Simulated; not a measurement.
# CrN (F-43m): a series of runs, part 2 of 2

## 3. Relaxation of cell and atoms, LDA+U, collinear spin, ferromagnetic start

Contents of input.yaml:

```yaml
crystal:
  lattice:
    - [0.0, 2.37642005, 2.37642005]
    - [2.37642005, 0.0, 2.37642005]
    - [2.37642005, 2.37642005, 0.0]
  atoms:
    - { symbol: Cr, position: [0.0, 0.0, 0.0], spin: 3.0 }
    - { symbol: "N", position: [0.25, 0.25, 0.25] }
hamiltonian:
  xc: lda
  pseudopotentials: { kind: paw }
  hubbard: { sites: [{ species: Cr, l: d, u_eff: 2.0 }] }
magnetization:
  spin_polarized: true
kpoints:
  mp_grid: { grid: [10, 10, 10] }
scf:
  occupations: { method: fermi_dirac, width: 0.05 }
output:
  forces: true
  stress: true
  eigenvalues: true
relax:
  f_tol: 0.01
  max_steps: 40
  cell: { stress_tol: 0.05 }
```

Potentials or basis: built-in PAW.

On the command line:

```
dft run input.yaml --threads 2 --pin off --max-ram 5632MiB --backend cpu --events-out ev --progress --plain --runs-dir out
```

The log of the run:

```text
Warning: RAYON_NUM_THREADS=2 ignored (pool sized by the plan → 2); use --threads N
Cr: projections on atomic orbitals take those of the free atom [Ne] 3s2 3p6 3d5 4s1, of charge +0.00 (hamiltonian.pseudopotentials.projection_atoms); the dataset's partial waves leave at most 7.0e-7 of an orbital's norm unspanned inside its sphere
N: projections on atomic orbitals take those of the free atom [He] 2s2 2p3, of charge +0.00 (hamiltonian.pseudopotentials.projection_atoms); the dataset's partial waves leave at most 9.3e-9 of an orbital's norm unspanned inside its sphere
Engine: dft, x86_64-unknown-linux-gnu
Pseudopotentials: kind: paw
Pseudopotential: Cr, paw, valence charge 14, recommended cutoff 420 eV (normal), Cr.paw
Pseudopotential: N, paw, valence charge 5, recommended cutoff 420 eV (normal), N.paw
Functional definition: SPW92
  exchange = slater_x
  correlation = pw_c
Crystal: 2 atoms, lattice volume = 26.841 Å³
Basis set: ecut = 420 eV, 531 PW (Γ)
Bands: 15, of which v1, the nominal top of the filled ones, is band 10 counted from 1 (9 counted from 0)
Symmetry: 24 space group operations
Space group: F-43m (ITA 216), of the structure as read, at distance tolerance 3.0e-5 Å
Magnetic group: BNS 216.74 (UNI 1576), of the structure as read, at distance tolerance 3.0e-5 Å
k-points: 47 of 1000 (time reversal used)
Non-local potential: Cr, projectors of the file, l = 0: 3, l = 1: 2, l = 2: 3, l = 3: 1
Non-local potential: N, projectors of the file, l = 0: 2, l = 1: 2, l = 2: 1
PAW form: soft (Blöchl's): semilocal exchange-correlation on the pseudo side does not see the compensation charge
PAW frozen core: Cr, regenerated for the run's functional, and the local potential with it (the file was generated under x = pbe(κ = 0.804, μ = 0.2195149727645171), c = pbe(β = 0.06672455060314922))
[... 217 lines left out ...]
  E_paw        = -1260.211948  (= ΣΔE_a)
  E_vpaw       = -261.459675  (= ΣTr[D̂ρ^β])
  E_aug_tail   = 0.000457  (compensation charges beyond the density's cutoff)
  E_ewald      = -1868.427859
  E_core_change = 0.445169  (= ΣΔE_core)
  E_smearing   = -0.006867  (= −TS)
  E_closure    = -0.000000  (closes the sum)
  Σ components = -3696.088909   (vs F -3696.088909, Δ=0.00e0)
--- Forces (eV/Å), atoms counted from 1 ---
  atom   1  Cr     0.00000000    -0.00000000    -0.00000000
  atom   2  N     -0.00000000    -0.00000000    -0.00000000
  max |Σ_I F_I| component: 6.48e-17 eV/Å
--- Stress (GPa, compression-positive) ---
       -0.011392       0.000000      -0.000000
        0.000000      -0.011392       0.000000
       -0.000000      -0.000000      -0.011392
  P = ⅓ Tr σ = -0.0114 GPa (-0.114 kbar)
--- Band table (eV; the first three rows and the last of 94) ---
  k-point 0 ↑: bands = ["-58.2914", "-29.9215", "-29.9215", "-29.9215", "-2.3936", "8.1522", "8.1522", "8.1522", "11.9657", "11.9657", "16.9500", "18.3910", "18.3910", "18.3910", "29.4671"]
  k-point 1 ↑: bands = ["-58.2892", "-29.9400", "-29.9242", "-29.9242", "-2.2616", "7.9880", "8.2169", "8.2169", "11.9380", "11.9380", "17.2331", "18.2061", "18.2936", "18.2936", "28.2623"]
  k-point 2 ↑: bands = ["-58.2838", "-29.9881", "-29.9312", "-29.9312", "-1.9105", "7.6559", "8.3654", "8.3654", "11.9298", "11.9298", "16.7133", "17.9868", "17.9868", "18.9300", "26.2478"]
  k-point 46 ↓: bands = ["-56.0495", "-27.9445", "-27.8855", "-27.8488", "-0.4401", "8.1257", "9.5719", "10.3515", "13.0404", "15.0964", "16.6637", "16.7953", "18.1040", "24.0722", "26.3110"]
--- Relaxed structure (6 steps of the walk, 6 accepted, 2 SCFs on fresh bases) ---
  F+E_penalty+E_count = -3696.08890881 eV   max|allowed force component| = 1.295e-16 eV/Å   (the final SCF, on the basis selected at the relaxed cell)
  cell:  # Å, volume = 20.3959 Å³
    - [-2.8040474691453668e-33, 2.1685569610862334, 2.1685569610862334]
    - [2.1685569610862334, -2.2236524341198377e-33, 2.1685569610862334]
    - [2.1685569610862334, 2.1685569610862334, -2.134483424632269e-33]
  atoms:
    - { symbol: Cr, position: [1.7306127770117535e-35, -8.821904155986741e-35, -1.549109485764179e-34] }
    - { symbol: N, position: [0.25, 0.25, 0.25] }
```

occupation_matrices:

```text
# The occupation matrices of the corrected shells as a run of the program 0.0.0 ended. An entry of
# hamiltonian.hubbard.sites starts from them by `starting_ns: <path of this file>`, where that key's refused
# combinations let it.
# Free energy -3696.088909 eV.
# projection_atom_Cr: [Ne] 3s2 3p6 3d5 4s1
[... 24 lines left out ...]
    matrix:
      - [0.1275080729991032, -2.2627592288277694e-18, -1.9441358706834313e-18, 1.0986594453268401e-17, -4.2486704576747967e-19]
      - [-9.61716621845164e-19, 0.33793048198055753, -1.5487321974083267e-18, -1.8149228338587992e-19, 5.8136463132601424e-18]
      - [-1.9441358706834313e-18, -1.5487321974083267e-18, 0.3379304819805575, 4.081104228230742e-18, -9.356790564580976e-19]
      - [1.1420275322262603e-17, -1.8149228338587992e-19, 3.2137424902423385e-18, 0.12750807299910316, 7.636411642568158e-19]
      - [8.813823226722108e-21, 5.8136463132601424e-18, -9.356790564580976e-19, 1.1973220332510176e-18, 0.33793048198055753]
```

Run time: 28 s. Hardware: 2 threads of Intel Xeon Platinum 8488C (Sapphire Rapids), shared host; peak memory 0.47 GiB.

Results:

| Property | Result |
| --- | --- |
| Free energy | -3696.0889 eV |
| Relaxed volume | 10.20 Å³/atom |
| Relaxed cell | a = 3.067 Å, b = 3.067 Å, c = 3.067 Å, α = 60.00°, β = 60.00°, γ = 60.00° |
| Space group after relaxing (to 0.05 Å) | F-43m (No. 216) |
| Energy gained by relaxing | 375.5 meV/atom |
| Ionic steps | 9 |
| Pressure after relaxing | 0.0 GPa |
| Band gap on the k mesh | none (metal or under the smearing width) |
| Net moment | 2.14 μB per cell |
| Absolute moment | 2.42 μB per cell |
| Site moments | Cr +1.78; N -0.13 μB |

Step by step:
```csv
step,energy change (eV),largest force (eV/Å),volume (Å³)
1,0.0000,0.0000,26.84
2,-0.5163,0.0000,23.35
3,-0.7521,0.0000,19.95
4,-0.7578,0.0000,20.57
5,-0.7588,0.0000,20.46
6,-0.7508,0.0000,20.46
7,-0.7512,0.0000,20.40
8,-0.7510,0.0000,20.40
9,-0.7510,0.0000,20.40
```

Final structure:
```
Cr N
1.0
     0.00000    2.16856    2.16856
     2.16856    0.00000    2.16856
     2.16856    2.16856    0.00000
Cr N
1 1
Direct
  0.00000 0.00000 0.00000
  0.25000 0.25000 0.25000
```

Eigenvalues of the final occupation matrices:
```tsv
site	spin	trace	eigenvalues
site 1	1	3.54	0.57 0.57 0.57 0.91 0.91
site 1	2	1.27	0.13 0.13 0.34 0.34 0.34
```

Caveat: the magnetic or orbital state may not be the lowest; the electronic state changed during the relaxation; the volume moved by over 15 %; the plane-wave basis is chosen anew once the cell has moved, so the energies of steps on either side of that aren't comparable; the pressure holds a Pulay correction of +0.7 GPa for the finite cutoff; a cell with one magnetic atom can't hold antiferromagnetic order, which such compounds often take; the PAW data sets come from PBE, with cores solved anew for the run's functional, which leaves a small shift of forces and pressure. The state reached can hang on the start; a lower one may exist.

## 4. Relaxation of cell and atoms, LDA+U, collinear spin, ferromagnetic start

Changes to input.yaml since step 3:

```diff
@@ -11,3 +11,3 @@
   pseudopotentials: { kind: paw }
-  hubbard: { sites: [{ species: Cr, l: d, u_eff: 2.0 }] }
+  hubbard: { sites: [{ species: Cr, l: d, u_eff: 3.0 }] }
 magnetization:
@@ -22,2 +22,6 @@
   eigenvalues: true
+  write_density: true
+  write_potential: true
+  elf: true
+  volumetric_format: npy
 relax:
```

On the command line:

```
dft run input.yaml --threads 2 --pin off --max-ram 5632MiB --backend cpu --events-out ev --progress --plain --runs-dir out
```

Wall time 41 s (2 threads of Intel Xeon Platinum 8488C (Sapphire Rapids), shared host); peak memory 0.48 GiB.

The run converged. Its results:

```yaml
Free_energy: -3695.2195 eV
Relaxed_volume: 10.35 Å³/atom
Relaxed_cell: a = 3.082 Å, b = 3.082 Å, c = 3.082 Å, α = 60.00°, β = 60.00°, γ = 60.00°
Space_group_after_relaxing_to_0.05_Å: F-43m (No. 216)
Energy_gained_by_relaxing: 258.4 meV/atom
Ionic_steps: 10
Pressure_after_relaxing: 0.0 GPa
Band_gap_on_the_k_mesh: none (metal or under the smearing width)
Net_moment: 2.29 μB per cell
Absolute_moment: 2.67 μB per cell
Site_moments: Cr +1.93; N -0.17 μB
```

The path:
| step | energy change (eV) | largest force (eV/Å) | volume (Å³) |
| --- | --- | --- | --- |
| 1 | 0.0000 | 0.0000 | 26.84 |
| 2 | -0.3824 | 0.0000 | 23.64 |
| 3 | -0.4909 | 0.0000 | 21.76 |
| 4 | -0.5223 | 0.0000 | 20.97 |
| 5 | -0.5246 | 0.0000 | 20.73 |
| 6 | -0.5245 | 0.0000 | 20.76 |
| 7 | -0.5166 | 0.0000 | 20.76 |
| 8 | -0.5170 | 0.0000 | 20.70 |
| 9 | -0.5168 | 0.0000 | 20.70 |
| 10 | -0.5168 | 0.0000 | 20.70 |

Final structure:
```
CELL_PARAMETERS angstrom
0.00000 2.17940 2.17940
2.17940 0.00000 2.17940
2.17940 2.17940 0.00000
ATOMIC_POSITIONS crystal
Cr 0.00000 0.00000 0.00000
N 0.25000 0.25000 0.25000
```

Levels at points of the mesh, in eV from the Fermi level:
Spin up:
```tsv
k point	band 8	band 9	band 10	band 11	band 12	band 13	band 14	band 15
(0.00, 0.00, 0.00)	-6.17	-2.89	-2.89	2.53	3.91	3.91	3.91	14.96
(0.00, 0.00, -0.50)	-5.85	-2.22	-2.22	-0.72	2.21	2.21	7.35	9.32
(0.00, -0.50, -0.50)	-4.26	-2.80	-2.21	-0.49	0.15	0.15	7.55	11.21
```
Spin down:
```
             k point  band 6  band 7  band 8  band 9  band 10  band 11
  (0.00, 0.00, 0.00)   -5.18   -5.18   -5.18    1.93     1.93     2.84
 (0.00, 0.00, -0.50)   -6.50   -4.62   -4.62    1.42     2.15     2.15
(0.00, -0.50, -0.50)   -6.69   -3.87   -3.87   -0.89     2.44     2.44
```

Eigenvalues of the final occupation matrices:
| site | spin | trace | eigenvalues |
| --- | --- | --- | --- |
| site 1 | 1 | 3.63 | 0.59 0.59 0.59 0.93 0.93 |
| site 1 | 2 | 1.15 | 0.11 0.11 0.31 0.31 0.31 |

Caveat: the magnetic or orbital state may not be the lowest; the electronic state changed during the relaxation; the volume moved by over 15 %; the plane-wave basis is chosen anew once the cell has moved, so the energies of steps on either side of that aren't comparable; the pressure holds a Pulay correction of +0.7 GPa for the finite cutoff; a cell with one magnetic atom can't hold antiferromagnetic order, which such compounds often take; the PAW data sets come from PBE, with cores solved anew for the run's functional, which leaves a small shift of forces and pressure.

## 5. Summary

| U | gap on the mesh (eV) | pressure (GPa) | moment (μB) | relaxed volume (Å³/atom) |
| --- | --- | --- | --- | --- |
| Cr d U = 1 eV | none | 0.0 | 1.91 | 10.02 |
| Cr d U = 2 eV | none | 0.0 | 2.14 | 10.20 |
| Cr d U = 3 eV | none | 0.0 | 2.29 | 10.35 |

Alike in all rows: task relaxation of cell and atoms; level LDA+U; potentials or basis built-in PAW; spin collinear, ferromagnetic start; cell relaxed; k mesh 10 × 10 × 10; cutoff (eV) 420; smearing fermi-dirac 0.05 eV.

Caveats: the magnetic or orbital state may not be the lowest; the electronic state changed during the relaxation; the volume moved by over 15 %; the plane-wave basis is chosen anew once the cell has moved, so the energies of steps on either side of that aren't comparable; a cell with one magnetic atom can't hold antiferromagnetic order, which such compounds often take; the PAW data sets come from PBE, with cores solved anew for the run's functional, which leaves a small shift of forces and pressure.

Absolute energies hang on the potentials; compare differences alone.
